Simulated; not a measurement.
**ThSb (zincblende structure)**

Method: PBE with spin–orbit coupling; two-component spinors; PAW, 420 eV, 8×8×8 k-mesh, Gaussian smearing of 0.05 eV; PAW files: the program's generated set soft_2.

```
Th Sb
1.0
     0.00000    3.54067    3.54067
     3.54067    0.00000    3.54067
     3.54067    3.54067    0.00000
Th Sb
1 1
Cartesian
  0.0000 0.0000 0.0000
  1.7703 1.7703 1.7703
```

This is a trial structure; measured cells of the compound in the Crystallography Open Database are in space group Fm-3m (rock salt).

The cell is relaxed to zero pressure at this level.

The cell has space group F-43m (read at 0.01 Å). In it the stress is -0.01, -0.01, -0.01, 0.00, 0.00, 0.00 GPa and the largest force component 0.000 eV/Å. Each change below starts from this cell, without further relaxation. Stress is in GPa, positive in compression, in the order xx, yy, zz, yz, xz, xy; energies are counted from the cell above and are free energies with the smearing's entropy, which match forces and stress in a metal.

What happens when atom 2 (Sb) is moved by 0.12 Å along z?

The energy changes by 44.9 meV per cell, and the force on it along the shift is -0.745 eV/Å (−F/u = 6.21 eV/Å²). Stress: 0.32, 0.32, 0.01, 0.00, 0.00, -2.46.
```
atom  Fx (eV/Å)     Fy      Fz
 Th1      0.000  0.000   0.745
 Sb2      0.000  0.000  -0.745
```
In a harmonic crystal the energy would rise by −½F·u = ½ × 6.21 × 0.12² eV = 44.7 meV, which matches.

A single strain component, atoms carried along, gave the stress 0.92, 0.92, 1.04, 0.00, 0.00, 0.00. Which component, and about how large?

An engineering strain of -2 % in zz; the energy changes by 5.7 meV per cell.

Cost: 3 timed runs behind this (inputs of 2 atoms) needed 39 to 62 s of wall time each, on 4 threads (processor not recorded). The program was a development build.
